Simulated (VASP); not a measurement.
Wanted: the native input for a VASP 6.6.1 run.

```
Task                   : single point
Functional             : r2SCAN
Dispersion             : D4
Potentials or basis    : VASP PAW PBE potentials, release 64 (Cl, C)
Cutoff                 : 520 eV
k mesh                 : 1 × 1 × 1
Occupations            : gaussian, width 0.01 eV
Spin                   : no spin polarisation
Further INCAR settings : ALGO = Normal; EDIFF = 1e-06; NBANDS = 16
```

The structure of Cl2C lies in POSCAR:

```
CCl2
1.0
   12.0000000000      0.0000000000      0.0000000000
    0.0000000000     11.0000000000      0.0000000000
    0.0000000000      0.0000000000     11.0000000000
Cl C
2 1
Cartesian
    7.1339000400      5.0270000000      6.0833999600
    4.8921000000      6.2708000300      4.9845999500
    5.6655999600      4.7711999500      5.2492999900
```

These files were run (other wordings do the same):

INCAR

```
SYSTEM = CCl2
PREC = Accurate
ENCUT = 520
EDIFF = 1E-6
ISMEAR = 0
SIGMA = 0.01
LREAL = .FALSE.
LASPH = .TRUE.
NELM = 60
ALGO = Normal
ISIF = 2
LWAVE = .FALSE.
LCHARG = .TRUE.
METAGGA = R2SCAN
LMIXTAU = .TRUE.
IVDW = 13
VDW_S6 = 1.0
VDW_S8 = 0.6018749
VDW_A1 = 0.51559235
VDW_A2 = 5.77342911
LELF = .TRUE.
LVHAR = .TRUE.
LVACPOTAV = .TRUE.
NBANDS = 16
```

KPOINTS

```
regular mesh
0
G
  1 1 1
  0 0 0
```

Potentials or basis: VASP PAW PBE potentials, release 64 (Cl, C).

Run with:

```console
$ cat potpaw_PBE.64/Cl/POTCAR potpaw_PBE.64/C/POTCAR > POTCAR
$ mpirun -np 1 vasp_gam > vasp.out
```

Results of the run:

```json
{
 "Largest force": "0.208 eV/Å",
 "Gap between the frontier levels": "2.24 eV",
 "Dispersion energy per atom": "-0.005 eV"
}
```

Caveat: the PAW data sets were made with another functional, which shifts forces and pressure a little.

It took 6.9 min on 1 thread of Intel(R) Xeon(R) 6975P-C (Granite Rapids) (shared host), peak memory 1.3 GiB.
